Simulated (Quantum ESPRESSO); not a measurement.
Wanted: the native input for a Quantum ESPRESSO 7.5 run.

```
Task                : single point
Functional          : PBE
Potentials or basis : SSSP 1.3 efficiency PBE
Cutoff              : 816 eV
Density cutoff      : 5987 eV
k mesh              : 8 × 8 × 8
Occupations         : fermi-dirac, width 0.05 eV
Spin                : no spin polarisation
Mixing beta         : 0.5
Most SCF iterations : 120
SCF threshold       : 1e-09 Ry
```

Crystal: TiAu4.

```
Ti Au
1.0
    -1.90699    2.98773    3.45482
     1.90699   -2.98773    3.45482
     1.90699    2.98773   -3.45482
Ti Au
1 4
Cartesian
  0.0000 0.0000 0.0000
  0.0000 1.2142 2.3531
  1.9070 1.7735 -1.1018
  1.9070 1.7735 1.1018
  0.0000 1.2142 4.5566
```

The cell was built by a generator and needn't be a form met in nature.

One way to write it, as run:

pw.in

```
&CONTROL
  calculation = 'scf'
  prefix = 'pwscf'
  outdir = './tmp'
  pseudo_dir = './pseudo'
  tprnfor = .true.
  tstress = .true.
  disk_io = 'low'
/
&SYSTEM
  ibrav = 0
  nat = 5
  ntyp = 2
  ecutwfc = 60
  ecutrho = 440
  nbnd = 57
  occupations = 'smearing'
  smearing = 'fd'
  degauss = 0.00367493
/
&ELECTRONS
  conv_thr = 1d-09
  electron_maxstep = 120
  mixing_beta = 0.5
/
ATOMIC_SPECIES
Ti    47.8670 ti_pbe_v1.4.uspp.F.UPF
Au   196.9666 Au_ONCV_PBE-1.0.oncvpsp.upf
CELL_PARAMETERS angstrom
  -1.9069924000    2.9877311500    3.4548158500
   1.9069924000   -2.9877311500    3.4548158500
   1.9069924000    2.9877311500   -3.4548158500
ATOMIC_POSITIONS crystal
Ti     0.0000000000    0.0000000000    0.0000000000
Au     0.5437454600    0.3405476400    0.2031978100
Au     0.1373498300    0.3405476400    0.7968021900
Au     0.4562545400    0.6594523600    0.7968021900
Au     0.8626501700    0.6594523600    0.2031978100
K_POINTS automatic
8 8 8 0 0 0
```

pp_density.in

```
&INPUTPP
  prefix = 'pwscf'
  outdir = './tmp'
  filplot = 'density.dat'
  plot_num = 0
/
&PLOT
  nfile = 1
  filepp(1) = 'density.dat'
  iflag = 3
  output_format = 6
  fileout = 'density.cube'
/
```

pp_potential.in

```
&INPUTPP
  prefix = 'pwscf'
  outdir = './tmp'
  filplot = 'potential.dat'
  plot_num = 11
/
&PLOT
  nfile = 1
  filepp(1) = 'potential.dat'
  iflag = 3
  output_format = 6
  fileout = 'potential.cube'
/
```

Potentials or basis: SSSP 1.3 efficiency PBE.

Launch:

```bash
$ OMP_NUM_THREADS=1 pw.x -in pw.in > pw.out
$ OMP_NUM_THREADS=1 pp.x -in pp_density.in > pp_density.out
$ OMP_NUM_THREADS=1 pp.x -in pp_potential.in > pp_potential.out
```

It gave:

The pressure is 92.7 GPa. The largest force is 4.255 eV/Å and the band gap on the k mesh is none (metal or under the smearing width).

Caveat: the pressure on the cell as given is tens of GPa; forces of over 1 eV/Å show positions far from the minimum, so gaps and moduli don't describe the material at rest.

Wall time 7.2 min on 1 thread of AMD EPYC 9R45 96-Core Processor (Zen 5), on a shared host, peak memory 0.73 GiB.
